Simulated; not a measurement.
The calculation used an electronic-structure code, DFT PBE, scalar-relativistic, plane waves, PAW. Settings: cutoff 420 eV, Γ-centred meshes spaced at most about 0.3 Å⁻¹, and about 0.25 Å⁻¹ or finer for metals (2π included), Gaussian smearing. No spin polarisation.

Temperature and zero-point effects are left out.

Two relaxed structures of Ge₅F:

1.

```yaml
crystal:
  lattice:
    - [4.66173, 0.00000, 0.00000]
    - [-2.33087, 4.03718, 0.00000]
    - [0.00000, 0.00000, 5.52381]
  atoms:
    - { symbol: Ge, position: [0.33333, 0.66667, 0.23755] }
    - { symbol: Ge, position: [0.66667, 0.33333, 0.23755] }
    - { symbol: Ge, position: [0.66667, 0.33333, 0.76245] }
    - { symbol: Ge, position: [0.33333, 0.66667, 0.76245] }
    - { symbol: Ge, position: [0.00000, 0.00000, 0.50000] }
    - { symbol: F, position: [0.00000, 0.00000, 0.00000] }
```

2.

```yaml
crystal:
  lattice:
    - [5.08507, 0.00000, 0.00000]
    - [-2.54254, 4.40380, 0.00000]
    - [0.00000, 0.00000, 4.77366]
  atoms:
    - { symbol: Ge, position: [0.66954, 0.00000, 0.50000] }
    - { symbol: Ge, position: [0.66667, 0.33333, 0.00000] }
    - { symbol: Ge, position: [0.33046, 0.33046, 0.50000] }
    - { symbol: Ge, position: [0.00000, 0.66954, 0.50000] }
    - { symbol: Ge, position: [0.33333, 0.66667, 0.00000] }
    - { symbol: F, position: [0.00000, 0.00000, 0.00000] }
```

Question: Which would you expect to be lower, and how large is the difference?

Answer: Cell 1 is lower, by 40 meV/atom. Cell 1 has space group P6/mmm (No. 191), 17.3 Å³/atom and no gap on its mesh; cell 2 has space group P-62m (No. 189), 17.8 Å³/atom and no gap. Counting Ge atoms around F (those within 1.25 times the shortest such distance or 1.15 times the sum of covalent radii; the shortest distance is added where it is long for a bond), cell 1 has F 14 from 2.8 Å and cell 2 has F 12 from 2.9 Å. Cell 1 holds Ge–Ge nets (shortest 2.62 Å); in cell 2 the shortest Ge–Ge distance is 2.91 Å, near bonding range too. In cell 1, Ge on a site of symmetry 3m has 4 Ge at 2.62–2.69 Å, 1 Ge at 2.90 Å, 3 F at 2.99 Å and 3 Ge at 3.06 Å; around Ge on a site of symmetry 6/mmm lie 2 F at 2.76 Å and 12 Ge at 3.06 Å; around F lie 2 Ge at 2.76 Å and 12 Ge at 2.99 Å (long contacts). In cell 2, around Ge on a site of symmetry m2m lie 10 Ge at 2.91–2.95 Å and 2 F at 2.92 Å; Ge on a site of symmetry -6 has 9 Ge at 2.93–2.94 Å and 3 F at 2.94 Å; F has 12 Ge at 2.92–2.94 Å (long contacts). Both come from invented guesses.

Cells relaxed within their symmetry can be saddle points.
